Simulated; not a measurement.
Method: DFT PBE, scalar-relativistic, plane waves, PAW. The screen uses 420 eV, coarse Γ-centred meshes (up to 0.6 Å⁻¹ on the start cell), Gaussian smearing of 0.2 eV, tolerances of 0.08 eV/Å and 0.8 GPa and 16 steps at most, with the symmetry of each start kept. No spin polarisation. Energies are free energies per atom, good to about 0.1 eV/atom between metallic cells, end volumes are rough, and groups of ends are read at 0.1 Å.

Two trial cells of Hf₅O₃, not yet relaxed:

A.

Space group P6/mmm (No. 191). a = 6.222 Å, b = 6.222 Å, c = 4.615 Å, α = 90.00°, β = 90.00°, γ = 120.00°
```tsv
atom	site	symmetry	x	y	z
Hf	2d	-6m2	0.3333	0.6667	0.5000
Hf	3f	mmm	0.5000	0.0000	0.0000
O	3g	mmm	0.5000	0.0000	0.5000
```

B.

Space group C2/m (No. 12). a = 10.211 Å, b = 4.570 Å, c = 7.220 Å, α = 90.00°, β = 135.00°, γ = 90.00°
```csv
atom,site,symmetry,x,y,z
Hf,4i,m,0.1000,0.5000,0.4000
Hf,4i,m,0.8000,0.0000,0.2000
Hf,2a,2/m,0.0000,0.0000,0.0000
O,4i,m,0.2000,0.5000,0.8000
O,2b,2/m,0.0000,0.5000,0.0000
```

Problem. Which is lower as given, and which after relaxing?

Solution. As given, B is lower by 1.02 eV/atom. Relaxed, B is lower by 0.43 eV/atom, so the order holds. A goes from P6/mmm at 19.3 Å³/atom to P6/mmm at 24.1 Å³/atom and gains 0.62 eV/atom. B goes from C2/m at 14.9 Å³/atom to C2/m at 14.8 Å³/atom and gains 0.03 eV/atom. The closest pair in A goes from Hf–O at 1.80 Å to Hf–O at 2.04 Å. The closest pair in B goes from Hf–O at 2.28 Å to Hf–O at 2.20 Å. At the end: counting O atoms around Hf (those within 1.25 times the shortest such distance or 1.15 times the sum of covalent radii; a slash parts the counts of unlike sites), A has Hf 2/3 and B has Hf 3/4.

These runs have no spin–orbit coupling, which can matter for Hf.

Of two of the runs behind this (PBE cell relaxation; inputs of 8 atoms), the shorter needed 54 s of wall time and the longer 94 s, on one thread of Intel Xeon Platinum 8488C (Sapphire Rapids). Launch command: `dft run input.yaml --threads 1 --pin off --max-ram 2560MiB --backend cpu --events-out ev --progress --plain --runs-dir out`. The hosts were shared, and the program was a development build.
